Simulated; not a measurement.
Computed with an electronic-structure code, DFT PBE, scalar-relativistic, plane waves, PAW. All cells share a 420 eV cutoff and Γ-centred k meshes spaced at most about 0.3 Å⁻¹ (about 0.25 or finer for metals, 2π included). No spin polarisation.

Each guess is relaxed in cell and atoms at zero pressure, on a coarse mesh first where it starts far from rest and then on a converged one. The steps can't lower the symmetry of the start, but it can rise. Energies are static (0 K, no zero-point motion).

Two unrelaxed guesses for Zn3SnO:

A.

```cif
data_structure
_symmetry_space_group_name_H-M 'P6/mmm'
_symmetry_Int_Tables_number 191
_cell_length_a 5.0207
_cell_length_b 5.0207
_cell_length_c 4.4329
_cell_angle_alpha 90.000
_cell_angle_beta 90.000
_cell_angle_gamma 120.000
_cell_volume 96.77
loop_
_atom_site_label
_atom_site_type_symbol
_atom_site_symmetry_multiplicity
_atom_site_Wyckoff_symbol
_atom_site_fract_x
_atom_site_fract_y
_atom_site_fract_z
_atom_site_occupancy
Zn1 Zn 3 f 0.50000 0.00000 0.00000 1
Sn1 Sn 1 a 0.00000 0.00000 0.00000 1
O1 O 1 b 0.00000 0.00000 0.50000 1
```

B.

```cif
data_structure
_symmetry_space_group_name_H-M 'Cmmm'
_symmetry_Int_Tables_number 65
_cell_length_a 3.1275
_cell_length_b 5.3856
_cell_length_c 5.7122
_cell_angle_alpha 90.000
_cell_angle_beta 90.000
_cell_angle_gamma 90.000
_cell_volume 96.21
loop_
_atom_site_label
_atom_site_type_symbol
_atom_site_symmetry_multiplicity
_atom_site_Wyckoff_symbol
_atom_site_fract_x
_atom_site_fract_y
_atom_site_fract_z
_atom_site_occupancy
Zn1 Zn 4 k 0.00000 0.00000 0.76789 1
Zn2 Zn 2 d 0.00000 0.00000 0.50000 1
Sn1 Sn 2 c 0.50000 0.00000 0.50000 1
O1 O 2 a 0.00000 0.00000 0.00000 1
```

Question: Where do they end, and which end is lower?

Answer: B ends lower, by 56 meV/atom. A: P6/mmm at 19.4 Å³/atom → P6/mmm at 21.8 Å³/atom; B: Cmmm at 9.6 Å³/atom → Cmmm at 26.1 Å³/atom. Counting Sn or Zn atoms around O (for each partner element, those within 1.25 times its shortest distance or 1.15 times the sum of covalent radii, where it is the nearest in units of that sum or under 1.3), the end of A and the end of B both have O 2. End of A. Conventional cell: a = 5.489 Å, c = 4.182 Å. Around Zn lie 2 Sn at 2.74 Å and 4 Zn at 2.74 Å; Sn has 2 O at 2.09 Å and 6 Zn at 2.74 Å; O is surrounded by 2 Sn at 2.09 Å. End of B. Conventional cell: a = 5.501 Å, b = 5.788 Å, c = 8.191 Å. Zn on a site of symmetry mm2 has 1 O at 1.76 Å and 1 Zn at 2.34 Å; Sn has 4 Zn at 2.75–2.89 Å; O is surrounded by 2 Zn at 1.76 Å; 1 more site not described.

Ends held by symmetry can be saddle points. Neither end is the lowest form computed: that has space group Pm (No. 6) and lies 0.32 eV/atom below the better end. Some candidate types were left out of the draw beforehand, so a known form may be missing.
